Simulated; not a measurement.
Put NiF3 in I4/mmm (No. 139): Ni on 2b; F on 2a and 4c.

Level of theory: DFT PBE, scalar-relativistic, plane waves, PAW. Cutoff 420 eV, Γ-centred mesh, Gaussian smearing, collinear spin.

The zero of energy is the elements' standard structures at the same level (F₂ as a molecule); no fitted shifts are applied.

Question: Which cell and coordinates does it relax to?

Answer:

Space group I4/mmm (No. 139). a = 4.241 Å, b = 4.241 Å, c = 4.786 Å, α = 90.00°, β = 90.00°, γ = 90.00°
| atom | site | symmetry | x | y | z |
| --- | --- | --- | --- | --- | --- |
| Ni | 2b | 4/mmm | 0.0000 | 0.0000 | 0.5000 |
| F | 2a | 4/mmm | 0.0000 | 0.0000 | 0.0000 |
| F | 4c | mmm. | 0.0000 | 0.5000 | 0.0000 |

Ni has 4 F at 2.12 Å and 2 F at 2.39 Å; F on a site of symmetry 4/mmm is surrounded by 4 F at 2.12 Å and 2 Ni at 2.39 Å; around F on a site of symmetry mmm lie 2 F at 2.12 Å, 2 Ni at 2.12 Å and 2 F at 2.39 Å. Another local minimum with the same sites may exist.

Question: And its energy and gap?

Answer: The energy over the elements is −0.69 eV/atom, the gap on the 16×16×16 mesh of the 4-atom cell is 0 eV (a metal) and the net moment per atom is 0.75 μB. The moment by site is Ni 1.7; F 0.6, 0.3 (×2) μB. It lies below the elements, which doesn't yet make it stable against other compounds or structures.

The last run used collinear spin and Gaussian smearing of 0.10 eV. In such compounds of Ni a zero gap at this level may well be an artefact, since no Hubbard U is applied. Another magnetic order may lie lower. Symmetry constrained the relaxation, so the result can be a saddle point. Site moments count only spheres around the atoms; the net moment includes the space between them.

Wall times with 4 atoms in the input, where recorded: PBE single point, 8.5 s; PBE cell relaxation (2 runs), 30 s to 2.6 min each. They ran on one thread of AMD EPYC 7B13 (Zen 3). Launch command: `dft run input.yaml --threads 1 --pin off --max-ram 2560MiB --backend cpu --events-out ev --progress --plain --runs-dir out`. This isn't a like-for-like benchmark. The hosts were shared, and the program was a development build.
